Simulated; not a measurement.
# GdTl3 (AuCu3 type): zero-pressure volume and bulk modulus with revPBE + D4

The task here is to estimate one member of a computed series from the others.

Computed with an electronic-structure code (DFT revPBE + D4 with U = 6 eV on Gd 4f, scalar-relativistic, plane waves, PAW, unless a step's input says otherwise).

2 further runs of the same task are left out: 1 that didn't finish, 1 set aside as unsound or not needed.

### The structure to begin with

It takes space group Pm-3m (No. 221, cubic). Conventional cell: a = 4.690 Å, b = 4.690 Å, c = 4.690 Å, α = 90.00°, β = 90.00°, γ = 90.00°. Gd (site symmetry m-3m) has 12 Tl at 3.32 Å as nearest neighbours. Tl (site symmetry 4/mmm) is surrounded by 4 Gd at 3.32 Å and 8 Tl at 3.32 Å.

As a file:

```cif
data_structure
_symmetry_space_group_name_H-M 'P 1'
_symmetry_Int_Tables_number 1
_cell_length_a 4.6900
_cell_length_b 4.6900
_cell_length_c 4.6900
_cell_angle_alpha 90.000
_cell_angle_beta 90.000
_cell_angle_gamma 90.000
_cell_volume 103.16
loop_
_atom_site_label
_atom_site_type_symbol
_atom_site_fract_x
_atom_site_fract_y
_atom_site_fract_z
_atom_site_occupancy
Gd1 Gd 0.00000 0.00000 0.00000 1
Tl1 Tl 0.00000 0.50000 0.50000 1
Tl2 Tl 0.50000 0.50000 0.00000 1
Tl3 Tl 0.50000 0.00000 0.50000 1
```

An earlier run on this cell at PBE+U (U_eff = 6 eV on Gd 4f) gave 4.01 GPa at 25.790 Å³/atom (6×6×6 mesh), metallic, moments in the atoms' spheres Gd 7.18 μB. The cell is compressed at this level.

The first run:

input.yaml reads:

```yaml
crystal:
  lattice:
    - [4.6899983482, 0.0, 0.0]
    - [0.0, 4.6899983482, 0.0]
    - [0.0, 0.0, 4.6899983482]
  atoms:
    - { symbol: Gd, position: [0.0, 0.0, 0.0], spin: 7.9 }
    - { symbol: Tl, position: [0.0, 0.5, 0.5] }
    - { symbol: Tl, position: [0.5, 0.5, 0.0] }
    - { symbol: Tl, position: [0.5, 0.0, 0.5] }
basis:
  ecutwfc: 420
  ecutrho_ratio: 4
kpoints:
  mp_grid: { grid: [6, 6, 6] }
hamiltonian:
  xc: revpbe
  dispersion: d4
  hubbard: { sites: [{ species: Gd, l: f, u_eff: 6.0 }] }
scf:
  occupations: { method: gaussian, width: 0.05 }
  lower_state_search: "off"
output:
  forces: true
  stress: true
  eigenvalues: true
  populations: true
  hubbard: { sites: [{ species: Gd, l: f }] }
magnetization:
  spin_polarized: true
checkpoint:
  read: start.run
  write: ck
  compress: false
  write_wavefunctions: false
  write_every: 100000
```

start.run holds the state of a PBE+U run on this cell.

Run with:

```sh
$ dft run input.yaml --threads 4 --pin off --max-ram 6144MiB --backend cpu --events-out ev --progress --plain --runs-dir out
```

Steps of the session up to this table: At the given cell; Stepping to 26.187 Å³/atom; Stepping to 26.877 Å³/atom; Volume × 0.98 of the new zero; Volume × 1.02 of the new zero; Volume × 0.96 of the new zero; Volume × 1.04 of the new zero.

One of the session's tables, all rows but one given; the rest of the session is left out.

It belongs to the step «Energy and pressure against volume». 

| volume (Å³/atom) | energy (meV/atom) | pressure (GPa) |
| --- | --- | --- |
| 25.802 | 7.40 | 2.28 |
| 26.339 | ? | ? |
| 26.877 | 0.00 | 0.01 |
| 27.415 | 1.56 | -0.94 |
| 27.952 | 6.12 | -1.78 |

**Question.** Estimate the row for volume (Å³/atom) = 26.339.

Worked estimate for «energy (meV/atom)». A straight line through the neighbours (25.802, 7.40) and (26.877, 0.00) gives 7.40 + (0.00 − 7.40) × (26.339 − 25.802) / (26.877 − 25.802) = 3.70; a parabola fitted to 3 rows on both sides gives 1.95.

The run gave: energy (meV/atom): 1.81; pressure (GPa): 1.08. In «energy (meV/atom)» the line misses by +1.89 and the parabola by +0.14.

Caveats from the session: Warnings in the runs' records: filled band counts differ across k points.

Timing: 8 of the runs behind this (inputs of 4 atoms) took 6.6 to 13 s of wall time each (median 12 s), on 4 threads of AMD EPYC (Zen 3). Among them: PBE+U single point, 6.6 s. The hosts were shared, and the program was a development build.
